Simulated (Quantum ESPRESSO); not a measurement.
CoO in Quantum ESPRESSO: the effect of magnetic state

The system is CoO.

```xyz
4
Lattice="3.3112 0.0000 0.0000 -1.6556 2.8676 0.0000 0.0000 0.0000 5.4229" Properties=species:S:1:pos:R:3 pbc="T T T"
Co    1.6556    0.9559    0.0000
Co    0.0000    1.9117    2.7115
O     1.6556    0.9559    3.3904
O     0.0000    1.9117    0.6790
```

Measurements of this composition are mostly on another form, of space group No. 225.

Alike in all runs:

- Program: Quantum ESPRESSO 7.5
- Task: single point
- Functional: LDA
- Potentials or basis: PseudoDojo 0.4.1 SR LDA stringent
- Cutoff: 1415 eV
- Density cutoff: 5660 eV
- k mesh: 5 × 5 × 3
- Occupations: gaussian, width 0.05 eV
- Hubbard terms: Co d U = 4 eV

```tsv
magnetic state	spin	starting moments	fixed moment	pressure (GPa)	largest force (eV/Å)
nm	no spin polarisation	-	-	-34.1	0.05
nm_spin	collinear spin, zero start	[0.0, 0.0, 0.0, 0.0] μB	0 μB	-34.1	0.05
fm	collinear spin, ferromagnetic start	[3.0, 3.0, 0.0, 0.0] μB	-	-14.8	0.10
afm	collinear spin, antiferromagnetic start	[3.0, -3.0, 0.0, 0.0] μB	-	?	?
ferri	collinear spin, ferrimagnetic start	[3.0, -1.5, 0.0, 0.0] μB	-	-15.8	0.15
```

**Question.** What does the run with magnetic state afm give?

**Answer.** Pressure -15.7 GPa; largest force 0.14 eV/Å.

Caveats: all runs use coarse meshes; the pressure on the cell as given is tens of GPa (some runs); U without spin polarisation on a metal has little footing (some runs); the total moment is fixed, so each spin has its own Fermi level (some runs).

Cost: 5 timed runs behind this (LDA+U single point; inputs of 4 atoms) took 18 to 68 s of wall time each (median 42 s), on 2 MPI ranks of Arm Neoverse V2. Launch command of the longest: `OMP_NUM_THREADS=1 mpirun -n 2 pw.x -nk 2 -in pw.in > pw.out`. The hosts were shared with other jobs.
